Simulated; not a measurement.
Structure: AgCl built on the NiAs prototype, at its r2SCAN minimum. The symmetry is P6_3/mmc (No. 194, hexagonal); a = 4.005 Å, c = 6.201 Å in the conventional setting, 21.53 Å³ an atom. Ag has 6 Cl at 2.78 Å; Cl has 6 Ag at 2.78 Å.

3 runs of a plane-wave code on this cell differ in the functional (and in the settings that go with it). Levels are in eV from each run's valence top; v1 is the last filled band, c1 the first empty one.

Run A, mean stress 0.0 GPa (compression positive):
```
point     v2     v1    c1    c2
    Γ   0.00   0.00  1.48  4.63
    M  -0.23  -0.04  5.05  5.09
    K  -1.02  -1.02  4.57  5.60
```

Run B, mean stress +1.3 GPa (compression positive):
```
point     v2     v1    c1    c2
    Γ   0.00   0.00  2.39  5.48
    M  -0.29  -0.02  6.15  6.20
    K  -1.18  -1.18  5.68  6.76
```

Run C, mean stress +1.3 GPa (compression positive):
```
point     v2     v1    c1    c2
    Γ   0.00   0.00  2.63  5.76
    M  -0.28  -0.03  6.42  6.45
    K  -1.17  -1.17  5.92  7.01
```

Question: Match the runs to r2SCAN, HSE06, DDH-PBE0.

Answer: A is r2SCAN, B is HSE06, C is DDH-PBE0. In order of the gap: r2SCAN 1.48, HSE06 2.39, DDH-PBE0 2.63 eV. The stress vanishes for r2SCAN, which relaxed the cell.

No spin polarisation. The prototype was imposed, so other structures may be more stable.

The runs are scalar-relativistic, without spin-orbit coupling.

The program warns that its thresholds are loose for a hybrid's stress.

The meshes of the hybrids are coarse, so their gaps aren't converged to the digits shown.

Timing: 7 timed runs behind this (inputs of 4 atoms) took 11 s to 4.6 min of wall time each (median 45 s), on 2 threads (processor not recorded). Of these: PBE band structure, 11 s; r2SCAN single point, 15 s; r2SCAN relaxation, 30 s; PBE relaxation, 45 s; HSE06 single point, 4.6 min. This isn't a like-for-like benchmark. The program was a development build.
